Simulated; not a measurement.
# La₃LuO₂: competing structures

All numbers below come from DFT PBE, scalar-relativistic, plane waves, PAW. All cells share a 420 eV cutoff and Γ-centred k meshes spaced at most about 0.3 Å⁻¹ (about 0.25 or finer for metals, 2π included). No spin polarisation.

Energies over the elements count from the elements' standard structures at the same level (O₂ as a molecule), with no fitted energy shifts.

These are static total energies at zero pressure. Larger cells and other orderings weren't all tried, so the list isn't exhaustive.

Invented guesses were relaxed alike, and ends that match in structure were merged. ΔE counts from the first row. Coordination counts O atoms around La and Lu (those within 1.25 times the shortest such distance or 1.15 times the sum of covalent radii, 1.27 where that leaves under three; a plus sign parts nearer from farther groups; the shortest distance is added where it exceeds 1.18 times the sum of covalent radii; a slash parts the counts of unlike sites). The ends were matched against large subsets of the Crystallography Open Database and the Materials Project, so a missing match doesn't prove that a structure is unreported.

| # | reached from | type and space group | atoms | Å³/atom | coordination | ΔE (meV/atom) | gap on mesh (eV) | in databases |
| --- | --- | --- | --- | --- | --- | --- | --- | --- |
| 1 | Li3NdSb2 type (P-3m1) | P-3m1 (No. 164) | 6 | 23.8 | La 3/6, Lu 6+6 from 5.1 Å | 0 | 0.00 | no match |
| 2 | ErB2Ru3 type (P6/mmm) | P6/mmm (No. 191) | 6 | 23.2 | La 4, Lu 6 from 4.1 Å | 161 | 0.00 | no match |
| 3 | Zr2P3S type (P4mm) | P4mm (No. 99) | 6 | 30.0 | La 2/4, Lu 1 | 652 | 0.00 | no match |
| 4 | random cell | I4/mmm (No. 139) | 6 | 35.5 | La 2/8 from 4.1 Å, Lu 2 | 1051 | 0.00 | no match |
| 5 | random cell | I4/mmm (No. 139) | 6 | 38.4 | La 2/8 from 4.2 Å, Lu 8 from 4.2 Å | 1123 | 0.00 | no match |

The lowest: Space group P-3m1 (No. 164), trigonal, a = 3.699 Å, c = 12.035 Å. Around La on a site of symmetry -3m lie 6 O at 2.56 Å and 12 La at 3.63–3.70 Å; around La on a site of symmetry 3m lie 3 O at 2.62 Å, 9 La at 3.63–3.70 Å and 3 Lu at 3.75 Å; around Lu lie 6 Lu at 3.70 Å and 6 La at 3.75 Å; O has 6 La at 2.56–2.62 Å. Its energy over the elements is −1.75 eV/atom. Whether it is stable depends on the other phases of the system, which aren't compared here. An observed structure of this formula, if there is one, may be missing.

```
La Lu O
1.0
     3.69945    0.00000    0.00000
    -1.84973    3.20382    0.00000
     0.00000    0.00000   12.03519
La Lu O
3 1 2
Cartesian
  0.0000 0.0000 6.0176
  1.8497 1.0679 3.0766
  0.0000 2.1359 8.9586
  0.0000 0.0000 0.0000
  1.8497 1.0679 7.4329
  0.0000 2.1359 4.6023
```

The second: Space group P6/mmm (No. 191), hexagonal, a = 7.037 Å, c = 3.250 Å. La is surrounded by 4 O at 2.60 Å, 2 La at 3.25 Å, 4 La at 3.52 Å and 4 Lu at 3.88 Å; Lu has 2 Lu at 3.25 Å and 12 La at 3.88 Å; O is surrounded by 6 La at 2.60 Å and 2 O at 3.25 Å. Counting O atoms around La and Lu, the first has La 3/6, Lu 6+6 from 5.1 Å and the second has La 4, Lu 6 from 4.1 Å. Cells relaxed within their symmetry can be saddle points.

```xyz
6
Lattice="7.0369 0.0000 0.0000 -3.5185 6.0942 0.0000 0.0000 0.0000 3.2498" Properties=species:S:1:pos:R:3 pbc="T T T"
La    3.5185    0.0000    1.6249
La    1.7592    3.0471    1.6249
La   -1.7592    3.0471    1.6249
Lu    0.0000    0.0000    0.0000
O     0.0000    4.0628    0.0000
O     3.5185    2.0314    0.0000
```

Some structure types and database cells were kept out of the candidates from the start, so a known form may be missing.
